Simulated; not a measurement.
Method: DFT PBE, scalar-relativistic, plane waves, PAW. Settings: cutoff 420 eV, Γ-centred meshes spaced at most about 0.3 Å⁻¹, and about 0.25 Å⁻¹ or finer for metals (2π included), Gaussian smearing. Spin is collinear.

These are static total energies at zero pressure.

Compare these two cells of Rb4NCl, each relaxed at this level.

A. (parallel moments up to 0.8 μB) Space group P-43m (No. 215), cubic, a = 6.952 Å. Rb is surrounded by 1 N at 2.74 Å, 1 Cl at 3.28 Å and 3 Rb at 4.48 Å; Cl is surrounded by 4 Rb at 3.28 Å; around N lie 4 Rb at 2.74 Å.

B. (parallel moments up to 2.3 μB) Space group F-43m (No. 216), cubic, a = 11.616 Å. Around Rb lie 6 Rb at 4.09–4.12 Å, 3 Cl at 4.81 Å and 3 N at 4.82 Å; Cl has 12 Rb at 4.81 Å and 4 N at 5.03 Å (long contacts); N has 12 Rb at 4.82 Å and 4 Cl at 5.03 Å (long contacts).

**Question.** Which is lower in energy, and by how much?

**Answer.** A is lower, by 0.69 eV/atom. A has space group P-43m (No. 215), 56.0 Å³/atom and no gap on its mesh; B has space group F-43m (No. 216), 65.3 Å³/atom and no gap. The shortest distance is 2.74 Å (Rb–N) in A and 4.09 Å (Rb–Rb) in B. The denser one is the lower, and pressure would at first widen the difference. Both come from invented guesses. The two hold different spin states, and a Hubbard U can change their order.

Another magnetic order may lie lower. Cells relaxed within their symmetry can be saddle points.
